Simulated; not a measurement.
# Guessed and relaxed cells of Sn₂GeTe₄

This trial cell of Sn₂GeTe₄ was written down by chemical analogy (C2/m, No. 12). Its size is a guess.

start:

Space group C2/m (No. 12). a = 15.540 Å, b = 4.150 Å, c = 7.000 Å, α = 90.00°, β = 115.80°, γ = 90.00°
```
atom  site  symmetry       x       y       z
  Sn    4i         m  0.2600  0.0000  0.2800
  Ge    2a       2/m  0.0000  0.0000  0.0000
  Te    4i         m  0.3800  0.5000  0.5500
  Te    4i         m  0.3650  0.0000  0.0250
```

All numbers below come from DFT PBE, scalar-relativistic, plane waves, PAW. Cutoff 420 eV, Gaussian smearing, Γ-centred meshes. Cell and atoms relax first on a coarse mesh, the cell is then made exact in the group found at 0.06 to 0.08 Å, and last on a converged mesh; the steps can't lower the symmetry of their start. No spin polarisation.

end:

Space group C2/m (No. 12). a = 16.051 Å, b = 4.216 Å, c = 7.459 Å, α = 90.00°, β = 116.90°, γ = 90.00°
| atom | site | symmetry | x | y | z |
| --- | --- | --- | --- | --- | --- |
| Sn | 4i | m | 0.2570 | 0.0000 | 0.2769 |
| Ge | 2a | 2/m | 0.0000 | 0.0000 | 0.0000 |
| Te | 4i | m | 0.3843 | 0.5000 | 0.5546 |
| Te | 4i | m | 0.3778 | 0.0000 | 0.0382 |

The symmetry stays C2/m (No. 12). The volume per atom grows by 10.8 %, from 29.0 to 32.2 Å³. The shortest distance goes from 2.88 Å (Ge–Te and Sn–Te) to 2.98 Å (Ge–Te).

| Quantity | Value |
| --- | --- |
| Volume per atom | 32.16 Å³ |
| Density | 6.05 g/cm³ |
| Formation energy | −0.14 eV/atom |
| Gap on the 8×8×6 mesh of the 7-atom cell | 0 eV (a metal) |

Formation energies are uncorrected and refer to the elements' standard structures at the same level. The references include grey tin.

The last run used Gaussian smearing of 0.10 eV. These runs have no spin–orbit coupling, which can matter for Te. The reference form of Te is held partly by dispersion forces, which this level lacks. Symmetry constrained the relaxation, so the result can be a saddle point. Another cell of the same search, in R-3m, lies 21 meV/atom lower, so this cell isn't the stable form at this level.

Timing: 3 of the runs behind this (PBE cell relaxation; inputs of 7 atoms) took 2.7 to 20 min of wall time each, on one thread of Intel Xeon at 2.7 GHz. Launch command: `dft run input.yaml --threads 1 --pin off --max-ram 2560MiB --backend cpu --events-out ev --progress --plain --runs-dir out`. The hosts were shared, and the program was a development build.
